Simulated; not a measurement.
**Calculated with an electronic-structure code: La$_{2}$Se$_{3}$, settings compared**

Launch command:

```bash
dft run input.yaml --threads 1 --pin off --max-ram 2560MiB --backend cpu --events-out ev --progress --plain --runs-dir out
```

input.yaml:

```yaml
crystal:
  lattice:
    - [2.116212, 3.665383, 0.0]
    - [-2.116212, 3.665383, 0.0]
    - [-2.116212, 1.221791, 10.02196]
  atoms:
    - { symbol: La, position: [0.718, 0.564, 0.154] }
    - { symbol: Se, position: [0.818, 0.364, 0.454] }
    - { symbol: Se, position: [0.525, 0.95, 0.575] }
    - { symbol: La, position: [0.242, 0.516, 0.726] }
    - { symbol: Se, position: [0.0, 0.0, 0.0] }
  symmetry: { tolerance: 0.0003 }
kpoints:
  mp_grid: { grid: [5, 5, 5], shift: [0, 0, 0] }
magnetization:
  spin_polarized: false
scf:
  occupations: { method: fermi_dirac, width: 0.0503 }
hamiltonian:
  pseudopotentials: { kind: paw }
  xc: pbe
basis:
  ecutwfc: 420
output:
  forces: true
  stress: true
  eigenvalues: true
  write_density: true
  write_potential: true
  elf: true
  volumetric_format: npy
```

Origin of the cell: a known structure type with other elements, at an estimated volume, so it need not be a known compound.

Output of this run (shortened):

```
SCF iter   1: F=—  HF=-28911.599142 eV  Δρ=5.15e-3  dr2=1.71e-1
SCF iter   2: F=—  HF=-28911.583884 eV  Δρ=1.72e-3  dr2=6.12e-3
SCF iter   3: F=—  HF=-28911.584456 eV  Δρ=9.62e-4  dr2=5.70e-3
SCF iter   4: F=—  HF=-28911.583994 eV  Δρ=2.57e-4  dr2=3.40e-4
SCF iter   5: F=—  HF=-28911.584050 eV  Δρ=1.26e-4  dr2=1.20e-4
SCF iter   6: F=—  HF=-28911.584049 eV  Δρ=5.10e-5  dr2=1.73e-5
SCF iter   7: F=—  HF=-28911.584043 eV  Δρ=2.44e-5  dr2=2.81e-6
SCF iter   8: F=—  HF=-28911.584043 eV  Δρ=7.60e-6  dr2=2.72e-7
SCF iter   9: F=-28911.584043 eV  HF=-28911.584043 eV  Δρ=2.32e-6  dr2=1.85e-8
SCF 1 converged in 9 iterations: F = -28911.584043 eV  dr2 = 1.85e-8
SCF converged after 9 iterations
Free energy (F): -28911.584043 eV
Harris-Foulkes:  -28911.584043 eV  (|F-HF|=1.18e-8)
Internal energy: -28911.527831 eV  (E = F + TS)
E sigma→0 (E₀):  -28911.555937 eV
Entropy (-TS):   -0.056213 eV (-11.243 meV/atom)
Fermi energy:    9.570421 eV
--- Per-component energies (eV) ---
  E_band       = -1234.047486
  E_kinetic    = 744.281296
  E_local      = -9512.717636  (includes V_loc(G=0)·N_el)
  E_nonlocal   = -1592.962183
  E_hartree    = 4595.427564
  E_xc         = -592.771967
  E_vxc        = -591.585691  (∫ρ·V_xc dr)
  E_paw        = -16568.403709  (= ΣΔE_a)
  E_vpaw       = 528.086865  (= ΣTr[D̂ρ^β])
  E_aug_tail   = -0.001778  (compensation charges beyond the density's cutoff)
  E_ewald      = -5984.379417
  E_smearing   = -0.056213  (= −TS)
  Σ components = -28911.584043   (vs F -28911.584043, Δ=0.00e0)
--- Forces (eV/Å), atoms counted from 1 ---
  atom   1  La     0.000000    -0.000000     1.442075
  atom   2  Se    -0.000000     0.000000    -2.203441
  atom   3  Se     0.000000    -0.000000     1.796536
  atom   4  La     0.000000    -0.000000     0.210117
  atom   5  Se    -0.000000     0.000000    -1.245457
  max |Σ_I F_I| component: 1.71e-4 eV/Å
--- Stress (GPa, compression-positive) ---
        9.096681       0.000000      -0.000000
        0.000000       9.096681       0.000002
       -0.000000       0.000002      -4.113719
  P = ⅓ Tr σ = 4.6932 GPa (46.932 kbar)
```

The same input was run again with these changes:

1. `hamiltonian.dispersion` default → d3bjatm; `hamiltonian.xc` pbe → r2scan
2. `accuracy` default → low; `hamiltonian.hubbard` default → { sites: [{ species: La, l: f, u_eff: 1.0 }], double_counting: fll }
3. `scf.occupations.width` 0.0503 → 0.025; `scf.occupations.method` fermi_dirac → methfessel_paxton; `hamiltonian.dispersion` default → d3bj
4. `scf.lower_state_search` default → standard; `scf.mixing.preconditioner` default → kerker

```csv
run,end,SCF iterations,P (GPa),max force component (eV/Å),moment (μB),ΔE(σ→0) (meV/atom)
base,converged,9,4.69,2.203,–,0
1,converged,11,3.96,2.715,–,–
2,converged,15,4.84,2.231,–,–
3,converged,13,2.70,2.346,–,–
4,converged,10,4.69,2.203,–,0.00
```

Energies are compared only where functional, datasets, charge and starting cell are the same.

Not properties of the system: run 2 (too coarse or loose: `accuracy` = low).

Caveats of the base run: no spin-orbit coupling, though heavy elements are present; the k mesh is coarse if the cell is a metal.

Run 1: the cutoff lies below the datasets' advice.

The base run took 21 s of wall time on 1 CPU thread(s) of a shared host, from the program's own first density.
